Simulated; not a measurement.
# Charge transition levels of Mg started in the widest void in wurtzite AlN

Supercell of 97 atoms (a = 9.341 Å, b = 10.787 Å, c = 9.967 Å, α = 90.00°, β = 90.00°, γ = 90.00°), the single k point (¼, ¼, ¼) without its symmetry partners, the program with PAW and plane waves, without spin–orbit coupling. Each charge state was relaxed with PBEsol; other functionals are single points on PBEsol atoms; where several starts ran, each row takes the lowest. The valence top and gap of the host come from its small cell on a dense mesh, with the band extrema sought between the mesh points, lined up by the mean potential. Energies hold the monopole and alignment terms (assumed dielectric constant 8.5) and put the Fermi level at the host's valence top.

PBEsol (host gap 4.09 eV):

```
charge  energy less that of q = +2 (eV)  moment (μB)  nearest atoms to the placed atom or the middle of the vacant sites (Å)
    +2                            0.000  0 (no spin)                                          N 2.01, N 2.01, N 2.01, N 2.27
   +1*                            4.040          1.0                                          N 2.02, N 2.03, N 2.03, N 2.26
    0*                            8.285  0 (no spin)                                          N 2.06, N 2.06, N 2.06, N 2.28
   −1*                           13.276          0.9                                          N 2.05, N 2.06, N 2.06, N 2.27
```

Where do the PBEsol transition levels lie? A level (q/q′) is [E(q′) − E(q)]/(q − q′).

Among the charges computed, from the valence top: (+2/+1) at 4.04 eV (with a starred state); (+1/0) at 4.25 eV (with a starred state), above the gap; (0/−1) at 4.99 eV (with a starred state), above the gap.

HSE06 (host gap 5.54 eV):

| charge | energy less that of q = +2 (eV) | moment (μB) | nearest atoms to the placed atom or the middle of the vacant sites (Å) |
| --- | --- | --- | --- |
| +2 | 0.000 | 0 (no spin) | N 2.01, N 2.01, N 2.01, N 2.27 |
| +1 | 5.211 | 1.0 | N 2.02, N 2.03, N 2.03, N 2.26 |
| 0 | 10.435 | 0 (no spin) | N 2.06, N 2.06, N 2.06, N 2.28 |

Where do the HSE06 transition levels lie? A level (q/q′) is [E(q′) − E(q)]/(q − q′).

Among the charges computed, from the valence top: (+2/+1) at 5.21 eV; (+1/0) at 5.22 eV.

By HSE06 the formation energies against the elements at the valence top are -1.01 eV (q = +2), 4.20 eV (q = +1), 9.42 eV (q = 0). Which of these states is stable with the Fermi level 2.77 eV above the valence top?

E(q) + q·E_F gives 4.53 eV (q = +2), 6.97 eV (q = +1), 9.42 eV (q = 0), so q = +2 (charges beyond the list could lie lower).

* the charge sits partly or wholly in a band of the host, so this cell can't place a level with this state, and a match or miss with it says little.

A level within a few tenths of an eV of an edge may be shallow, or near the edge only because that functional's gap is too small. A cell of this size at one k point can't place a shallow carrier.

Semilocal functionals tend to spread a hole or an electron that a hybrid traps, and a hybrid on PBEsol atoms lacks the distortion that traps it.

Each state relaxed from few starts and may have missed a lower structure; the structure can change with the charge, also beyond the atoms listed.

By PBEsol the host's top filled band at this k point lies 0.20 eV below the valence top and its lowest empty band 0.77 eV above the conduction edge. A charge in those bands shifts the levels by as much, and the point-charge term doesn't apply to it.

Two levels within 0.05 eV of each other coincide within the errors.

A level outside the gap means that one of its two charge states isn't stable for a Fermi level in the gap, in this cell.

In HSE06, interstitial Mg is a double donor: the +2 state is the lowest of those computed over most of the gap, and both donor levels lie high in it. Magnesium readily gives up its two 3s electrons, leaving a closed-shell ion that the surrounding nitride anions stabilise electrostatically. Returning electrons must enter Mg 3s or cation-derived conduction states, which are high in energy in so ionic a host. The levels at 5.21 and 5.22 eV are too close to settle whether +1 has a stability window of its own or is skipped.

The formation energy of the +2 state climbs from -1.01 eV at the valence top to 4.53 eV near midgap, because forming this state releases two electrons to the Fermi reservoir. Interstitial Mg is therefore favoured by p-type conditions, where it would compensate the very acceptors that Mg forms on Al sites. How far it limits doping remains open without the energy of substitutional Mg under the same growth conditions.

Time and hardware: 14 of the runs behind this needed 0.7 s to 12 min of wall time each (median 24 s), on 7 to 8 threads of Arm Neoverse V2 (where recorded), plus one NVIDIA GB200 or GB300 GPU for 6 of the runs. For example: PBEsol single point (3 runs), 0.7 to 31 s each on 7 to 8 threads, plus one NVIDIA GB300 GPU for one of the runs; HSE06 single point (7 runs), 6.1 s to 12 min each on 7 to 8 threads, plus one NVIDIA GB300 GPU for 3 of the runs; PBEsol relaxation (3 runs, 97 atoms), 12 s to 3.8 min each on 7 to 8 threads, plus one NVIDIA GB200 GPU for one of the runs. Each time covers all that its run computed. Some machines were shared, so the times are rough. The program was a development build.
